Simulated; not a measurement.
The numbers below are computed, except where a source is named.
**NaGdS₂: how the model chosen sets U in constrained RPA**

```
Na Gd S
1.0
     2.00961    1.16025    6.62067
    -2.00961    1.16025    6.62067
     0.00000   -2.32050    6.62067
Na Gd S
1 1 2
Direct
  0.50000 0.50000 0.50000
  0.00000 0.00000 0.00000
  0.25676 0.25676 0.25676
  0.74324 0.74324 0.74324
```

Static constrained RPA on plane waves and PAW, scalar-relativistic, on a state without spin or U. Transitions among the bands of the window are left out of the screening, since a model of those bands treats them itself; v1 is the nominal top filled band and c1 the next. U, U′ and J are Kanamori averages: repulsion in one orbital, between two orbitals, and their exchange. ± is the run's own bound on what its cutoffs leave out. F0 and J̄ are the shell's Slater averages, which DFT+U uses. Model «f» holds the Gd 4f shell alone, «f and p» the ligands' p shells too.

Problem. What interactions result on the Gd 4f shell?

Solution. 
| functional | cutoff (eV) | model | window | screening to | empty bands | k and q mesh | U (eV) | U′ (eV) | J (eV) | F0 (eV) | J̄ (eV) | bare U (eV) | bare J (eV) |
| --- | --- | --- | --- | --- | --- | --- | --- | --- | --- | --- | --- | --- | --- |
| PBE | 420 | f | v4 to c3 | 150 eV | 309 | 4×4×4 | 4.19 ± 0.07 | 2.97 | 0.58 | 3.15 | 0.76 | 28.22 | 0.76 |
| PBE | 420 | f and p | v10 to c3 | 150 eV | 309 | 4×4×4 | 9.24 ± 0.11 | 7.82 | 0.67 | – | – | 29.96 | 0.81 |

Screening cuts U from 28.2 to 4.2 eV, but J only from 0.76 to 0.58 eV (PBE, f model): exchange comes from the aspherical part of the shell's charge, which the surroundings hardly screen. With PBE the f and p model gives 5.1 eV more than the f model: transitions between the ligands' p bands and the f bands then belong to the model and no longer screen, and the orbitals come out more compact, with a bare U 1.7 eV higher. A U from one model can't be used in the other. Of 4 runs of this kind 2 are left out: 2 didn't converge.

Caveats: coarse k-point mesh; it rests on a state without spin or U, which isn't the ground state of the open shell.

Cost: of two timed runs behind this (PBE single point; inputs of 4 atoms), the shorter needed 4.8 min of wall time and the longer 6.1 min, on 4 threads of Intel Xeon Platinum 8488C (Sapphire Rapids). Launch command: `dft run input.yaml --threads 4 --pin off --max-ram 6144MiB --backend cpu --events-out ev --progress --plain --runs-dir out`. The hosts were shared with other jobs. The program was a development build.
